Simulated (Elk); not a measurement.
## Tl (bcc type) with the speed of light scaled

```xyz
1
Lattice="-1.9893 1.9893 1.9893 1.9893 -1.9893 1.9893 1.9893 1.9893 -1.9893" Properties=species:S:1:pos:R:3 pbc="T T T"
Tl    0.0000    0.0000    0.0000
```

This is a prototype cell at a chosen volume, and whether it is the ground state is a separate question.

Level of theory: DFT with PBE, with spin–orbit coupling, in Elk 11.2.3 (with local patches); a Γ-centred 14×14×14 k mesh, Fermi–Dirac smearing of 0.082 eV, R·Kmax = 7.5, lmax = 8, sphere radii Tl 2.60 bohr, no spin polarisation. all-electron APW+lo with Dirac cores.

Elk adds spin–orbit coupling in a second variation, which leaves splittings of heavy p states low (gaps of thallium halides came out 0.2 eV above those of Dirac's equation). Elk's basis wasn't converged run by run.

The speed of light is multiplied by the factor in the first column at a fixed cell: 100 is the non-relativistic limit, and factors under 1 make relativity stronger than in nature. Core levels are depths below the Fermi level (valence top where gapped); d and s states are counted within 12 eV under the Fermi level.

| c/c0 | N(EF), interpolated DOS (states/eV/atom) | Tl 5s (eV) | Tl 4p splitting (eV) | filled s in the sphere (e) | sphere electrons − Z, Tl |
| --- | --- | --- | --- | --- | --- |
| 1 | ? | 126.8 | 111.69 | 1.17 | -1.880 |
| 1.15 | 0.46 | 118.7 | 78.39 | 1.07 | -1.948 |
| 5 | 0.50 | 100.4 | 3.42 | ? | -2.127 |
| 100 | 0.51 | 99.5 | 0.01 | ? | -2.136 |

(1) Give the missing entry: row "1", column "N(EF), interpolated DOS (states/eV/atom)".

(2) Give the missing entry: row "100", column "filled s in the sphere (e)".

(3) Fill in "filled s in the sphere (e)" for the row "5".

Answers

(1) 0.49.

(2) 0.80.

(3) 0.81.

Timing: 4 timed runs behind this took 92 s to 2 min of wall time each, on one thread of Intel Xeon 6975P-C (Granite Rapids). Launch command: `OMP_NUM_THREADS=1 elk`. The hosts were shared, so the times are rough.
